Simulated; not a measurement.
input.yaml

```yaml
crystal:
  lattice:
    - [2.5663305465, 0.0, 0.0]
    - [0.0, 2.5663305465, 0.0]
    - [0.0, 0.0, 2.5663305465]
  atoms:
    - { symbol: Pt, position: [0.0, 0.0, 0.0] }
hamiltonian:
  xc: blyp
  pseudopotentials:
    kind: paw
    paw:
      Pt: "pseudopotentials/Pt.paw"
basis:
  ecutwfc: 420
  fft_grid_basis: typed
kpoints:
  mp_grid: { grid: [13, 13, 13], shift: [0, 0, 0] }
magnetization:
  spin_polarized: false
scf:
  occupations: { method: fermi_dirac, width: 0.1 }
  lower_state_search: "off"
output:
  stress: true
```

Terminal output

```
Engine: dft, x86_64-unknown-linux-gnu
Pseudopotentials: kind: paw
Pseudopotential: Pt, paw, valence charge 18, recommended cutoff 420 eV (normal) 
Functional definition: BLYP
  parameter beta = 0.0042
  parameter a = 0.04918
  parameter b = 0.132
  parameter c = 0.2533
  parameter d = 0.349
  exchange = b88_x(beta = beta)
  correlation = lyp_c(a = a, b = b, c = c, d = d)
Crystal: 1 atoms, lattice volume = 16.902 Å³
Basis set: ecut = 420 eV, 341 PW (Γ), exchange–correlation on 36×36×36 points (8 copies of the dense FFT grid, shifted against one another)
Bands: 13, of which v1, the nominal top of the filled ones, is band 9 counted from 1 (8 counted from 0)
Symmetry: 48 space group operations
Space group: Pm-3m (ITA 221), of the structure as read, at distance tolerance 2.6e-5 Å
k-points: 84 of 2197
Non-local potential: Pt, projectors of the file, l = 0: 3, l = 1: 2, l = 2: 2, l = 3: 1
PAW form: soft (Blöchl's): semilocal exchange-correlation on the pseudo side does not see the compensation charge
PAW frozen core: Pt, regenerated for the run's functional, and the local potential with it (the file was generated under x = pbe(κ = 0.804, μ = 0.2195149727645171), c = pbe(β = 0.06672455060314922))
PAW one-centre angular grid: Pt, 590 points (default); XC on 64 Gauss nodes
Initial density: superposition of atomic densities (neutral atoms: chi_scale 0, normalization atom), corrected by the library's trained network
Initial wavefunctions: pseudopotential atomic-orbital guess
Functional: x = b88, c = lyp
SCF iter   1: F=—  HF=-12548.705612 eV  |F-HF|=—  |Δ(HF+E_count)|=         —  Δρ=1.07e-2  dr2=1.34e-2  ethr=1.77e-3  ⟨swp⟩=4.9  Hψ=5971  notcnv=0
SCF iter   2: F=—  HF=-12548.703394 eV  |F-HF|=—  |Δ(HF+E_count)|=   2.22e-3  Δρ=5.32e-3  dr2=3.01e-3  ethr=7.44e-5  ⟨swp⟩=1.0  Hψ=1764  notcnv=0
SCF iter   3: F=—  HF=-12548.702899 eV  |F-HF|=—  |Δ(HF+E_count)|=   4.95e-4  Δρ=6.50e-4  dr2=3.60e-5  ethr=1.67e-5  ⟨swp⟩=2.3  Hψ=1407  notcnv=0
SCF iter   4: F=—  HF=-12548.702954 eV  |F-HF|=—  |Δ(HF+E_count)|=   5.48e-5  Δρ=8.96e-5  dr2=1.04e-6  ethr=2.00e-7  ⟨swp⟩=2.0  Hψ=1496  notcnv=0
iter 5 did not close the SCF: its close was put off for the readings that it lacked (scf_convergence_deferred on its scf_iter line)
SCF iter   5: F=-12548.702954 eV  HF=-12548.702954 eV  |F-HF|=1.24e-9  |Δ(HF+E_count)|=   9.77e-8  Δρ=7.74e-6  dr2=5.25e-9  ethr=5.79e-9  ⟨swp⟩=2.4  Hψ=1648  notcnv=0
SCF iter   6: F=-12548.702954 eV  HF=-12548.702954 eV  |F-HF|=4.18e-11  |Δ(HF+E_count)|=   2.47e-9  Δρ=6.96e-7  dr2=2.16e-11  ethr=2.92e-11  ⟨swp⟩=1.5  Hψ=3359  notcnv=0
SCF 1 converged in 6 iterations: F = -12548.702954 eV  dr2 = 2.16e-11
SCF converged after 6 iterations
Free energy (F): -12548.702954 eV
Harris-Foulkes:  -12548.702954 eV  (|F-HF|=4.18e-11)
Internal energy: -12548.665370 eV  (E = F + TS)
E sigma→0 (E₀):  -12548.684162 eV
Entropy (-TS):   -0.037584 eV (-37.584 meV/atom)
Fermi energy:    20.641666 eV
--- Per-component energies (eV) ---
  E_band       = -173.233072
  E_kinetic    = 641.183379
  E_local      = -1706.295370  (includes V_loc(G=0)·N_el)
  E_nonlocal   = 198.902348
  E_hartree    = 639.994760
  E_xc         = -258.878425
  E_vxc        = -298.519329  (∫ρ·V_xc dr)
  E_paw        = -9484.665673  (= ΣΔE_a)
  E_vpaw       = -288.493731  (= ΣTr[D̂ρ^β])
  E_aug_tail   = 0.000178  (compensation charges beyond the density's cutoff)
  E_ewald      = -2579.046030
  E_core_change = 0.139463  (= ΣΔE_core)
  E_smearing   = -0.037584  (= −TS)
  E_closure    = 0.000000  (closes the sum)
  Σ components = -12548.702954   (vs F -12548.702954, Δ=0.00e0)
--- Stress (GPa, compression-positive) ---
       27.265239      -0.000000      -0.000000
       -0.000000      27.265239       0.000000
        0.000000       0.000000      27.265239
  P = ⅓ Tr σ = 27.2652 GPa (272.652 kbar)
```

Run time: the BLYP equation of state behind this took 22 s of wall time on 2 threads of Intel Xeon Platinum 8488C (Sapphire Rapids). The host was shared, so the time is rough. The program was a development build.
